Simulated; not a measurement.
The cell is an ordered 8-atom cell of BeSiP₂ on the zincblende lattice (I-42d); cell and atoms were relaxed with r2SCAN. It is tetragonal, I-42d (No. 122); conventional cell a = 5.117 Å, c = 10.199 Å, 16.69 Å³ an atom. Around Be lie 4 P at 2.17 Å; around P lie 2 Be at 2.17 Å and 2 Si at 2.25 Å; around Si lie 4 P at 2.25 Å.

```cif
data_structure
_symmetry_space_group_name_H-M 'I-42d'
_symmetry_Int_Tables_number 122
_cell_length_a 5.1168
_cell_length_b 5.1168
_cell_length_c 10.1991
_cell_angle_alpha 90.000
_cell_angle_beta 90.000
_cell_angle_gamma 90.000
_cell_volume 267.03
loop_
_atom_site_label
_atom_site_type_symbol
_atom_site_symmetry_multiplicity
_atom_site_Wyckoff_symbol
_atom_site_fract_x
_atom_site_fract_y
_atom_site_fract_z
_atom_site_occupancy
Be1 Be 4 a 0.00000 0.00000 0.00000 1
P1 P 8 d 0.23661 0.25000 0.12500 1
Si1 Si 4 b 0.50000 0.50000 0.00000 1
```

The questions ask for values computed with an electronic-structure code on this geometry. Note: simulated data, non-magnetic, for a generated structure that need not be the stable one.

Problem. What gap does r2SCAN give, and where are the band edges?

Solution. With r2SCAN the gap is 1.46 eV and direct, at Γ. A second conduction valley, at M, lies only 17 meV higher, so their order isn't settled.

Problem. What does PBE give for the gap (8×8×8 mesh)?

Solution. PBE gives a direct gap of 1.19 eV at Γ. A second conduction valley, at M, lies only 16 meV higher, so their order isn't settled. The gap differs by -0.27 eV from r2SCAN's.

Problem. What does HSE06 give for the gap (4×4×4 mesh)?

Solution. HSE06 gives a direct gap of 1.87 eV at Γ. A second conduction valley, at M, lies only 18 meV higher, so their order isn't settled. The gap differs by +0.41 eV from r2SCAN's.

Problem. Estimate the gap with PBE0 on 4×4×4.

Solution. The PBE0 gap is direct at Γ: 2.54 eV. A second conduction valley, at M, lies only 18 meV higher, so their order isn't settled. The gap differs by +1.08 eV from r2SCAN's.

Problem. What does G0W0@PBE with 398 empty bands, a screening cutoff of 120 eV and a 4×4×4 mesh give?

Solution. 1.82 eV (PBE's gap over the path plus the quasiparticle shift read on the mesh). The quasiparticle gap on this mesh is 1.82 eV (direct at Γ), against 1.19 eV from PBE: +0.63 eV. Renormalisation factors Z lie between 0.75 and 0.79. G0W0 here is at a finite number of bands, screening cutoff and k mesh, not at the basis limit.

Problem. What are ε∞ and the Born charges with r2SCAN?

Solution. The electronic dielectric tensor ε∞ is 8.65 along x and y, 8.75 along z. Born charges, averaged over directions: Be +1.10, P -1.56, Si +2.01 e. The program notes that the ground state's band table doesn't vouch for all the bands that the response reads.

Problem. What do these levels agree on?

Solution. Taking G0W0@PBE (398 empty bands, 120 eV, 4×4×4), 1.82 eV, as the yardstick (a computed one, not at the basis limit), HSE06 comes nearest, +0.05 eV off. The others: r2SCAN -0.36, PBE -0.63, PBE0 +0.72 eV. The yardstick's own error is a tenth of an eV or more. r2SCAN covers 40 % of the step from PBE to HSE06. All these functionals give a gap of the same kind, direct.

The meshes of the hybrids are coarse, so their gaps aren't converged to the digits shown.
